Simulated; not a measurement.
The cell of AlO6 is invented: random cell by space group and Wyckoff sites (Amm2, No. 38). Lengths were set from tabulated atomic sizes, so they are only a guess.

Space group Amm2 (No. 38). a = 5.409 Å, b = 5.080 Å, c = 5.452 Å, α = 90.00°, β = 90.00°, γ = 90.00°
```json
{"atom": "Al", "site": "2a", "symmetry": "mm2", "x": "0.0000", "y": "0.5000", "z": "0.7179"}
{"atom": "O", "site": "4c", "symmetry": ".m.", "x": "0.3223", "y": "0.5000", "z": "0.2968"}
{"atom": "O", "site": "8f", "symmetry": "1", "x": "0.8917", "y": "0.1863", "z": "0.0288"}
```

Computed with DFT PBE, scalar-relativistic, plane waves, PAW. Cutoff 420 eV, Gaussian smearing, Γ-centred meshes. Cell and atoms relax first on a coarse mesh, the cell is then made exact in the group found at 0.06 to 0.08 Å, and last on a converged mesh; the steps can't lower the symmetry of their start. A test start found moments, so the last steps have collinear spin.

A guess keeps its type if space group and coordination stay and the shape of the cell changes little (axis ratios within about 15 %, angles within 6°); the volume may change.

Question: Does it keep its structure type, or change into something else?

Answer: It doesn't keep its type. The symmetry goes from Amm2 (No. 38) to P4/mmm (No. 123). The volume per atom grows by 56.7 %, from 10.7 to 16.8 Å³. The shortest distance goes from 1.17 Å (O–O) to 1.22 Å (O–O). Counting neighbours within 15 % of an atom's shortest distance, the start has Al 4, O 1/3 and the end Al 8, O 1. In detail, at the end Al has 8 O at 1.96 Å; O on a site of symmetry 4mm is surrounded by 1 O at 1.22 Å; O on a site of symmetry 2mm has 1 O at 1.47 Å and 2 Al at 1.96 Å.

```cif
data_structure
_symmetry_space_group_name_H-M 'P4/mmm'
_symmetry_Int_Tables_number 123
_cell_length_a 3.6409
_cell_length_b 3.6409
_cell_length_c 8.8560
_cell_angle_alpha 90.000
_cell_angle_beta 90.000
_cell_angle_gamma 90.000
_cell_volume 117.40
loop_
_atom_site_label
_atom_site_type_symbol
_atom_site_symmetry_multiplicity
_atom_site_Wyckoff_symbol
_atom_site_fract_x
_atom_site_fract_y
_atom_site_fract_z
_atom_site_occupancy
Al1 Al 1 a 0.00000 0.00000 0.00000 1
O1 O 2 h 0.50000 0.50000 0.43118 1
O2 O 4 i 0.00000 0.50000 0.91690 1
```

The zero of energy is the elements' standard structures at the same level (O₂ as a molecule); no fitted shifts are applied.

Question: At what energy does it end?

Answer: −0.54 eV/atom.

The last run used collinear spin, an 8×8×4 mesh (in the run's order of axes) for its 7-atom cell and Gaussian smearing of 0.10 eV. No dispersion correction is applied, so the spacing and binding between layers, chains or molecules are poorly described. Another magnetic order may lie lower. Symmetry constrained the relaxation, so the result can be a saddle point. Another cell of the same search, in P-3m1, lies 281 meV/atom lower, so this cell isn't the stable form at this level.

In counts of neighbours, a slash parts the counts of unlike sites.

Wall-clock times with 7 atoms in the input, where recorded: PBE single point, 13 s; PBE cell relaxation (4 runs), 59 s to 7.9 min each. They ran on one thread of Intel Xeon Platinum 8488C (Sapphire Rapids). Launch command: `dft run input.yaml --threads 1 --pin off --max-ram 2560MiB --backend cpu --events-out ev --progress --plain --runs-dir out`. The times give a sense of scale, and aren't a controlled comparison. The hosts were shared with other jobs. The program was a development build.
